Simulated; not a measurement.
# ScSi in the CrB-type structure

The computed numbers are results of PBE, scalar-relativistic (no spin polarisation) in a plane-wave PAW code at 420 eV, Γ-centred 10×10×10 mesh, 0.05 eV Gaussian smearing. The datasets are the program's generated set soft_2.

```
CELL_PARAMETERS angstrom
1.99853 -4.95577 0.00000
1.99853 4.95577 0.00000
0.00000 0.00000 3.66443
ATOMIC_POSITIONS crystal
Sc 0.86101 0.13899 0.25000
Sc 0.13899 0.86101 0.75000
Si 0.58129 0.41871 0.25000
Si 0.41871 0.58129 0.75000
```

This is a trial structure made by placing the elements on a prototype's sites, so it needn't be the stable form.

The geometry was relaxed with PBE and stays fixed; the gap of the first row includes a band path, the others are on their meshes. A negative pressure means that the level wants a smaller cell.

| level | k-mesh | gap (eV) | P (GPa) | rough cost (core-min) |
| --- | --- | --- | --- | --- |
| PBE | 10×10×10 | metal | 0.0 | – |
| LDA | 10×10×10 | metal | -5.7 | 0.26 |
| r²SCAN | 10×10×10, 500 eV | metal | -0.4 | 0.7 |
| HSE06 | 6×6×6 | metal | -0.9 | 2.7 |
| PBE with spin–orbit coupling | 10×10×10 | metal | 0.0 | 2.3 |

**Question.** And under PBEsol (10×10×10): gap, pressure?

**Answer.** Gap zero (metallic), pressure -2.9 GPa; cost about 16 core-seconds.

**Why the levels differ.**

To first order a pressure P at this geometry moves the equilibrium volume by ΔV/V ≈ P/B0, with B0 = 102 GPa from PBE's equation of state: r²SCAN −0.42/101.6 = −0.4 %, about 18.1 Å³/atom; PBEsol −2.94/101.6 = −2.9 %, about 17.6 Å³/atom; LDA −5.70/101.6 = −5.6 %, about 17.1 Å³/atom; HSE06 −0.90/101.6 = −0.9 %, about 18.0 Å³/atom (from 18.15). These are estimates, not relaxations.

The pressures rise from LDA over PBEsol to PBE. The gradient terms favour an uneven density and so weaken the binding; PBEsol's are smaller than PBE's, and LDA has none.

The hybrid's mesh is coarser. The hybrid's pressure is less tightly converged. Pressures are a third of the stress tensor's trace; costs are rough, on shared cores (Arm Neoverse V2).
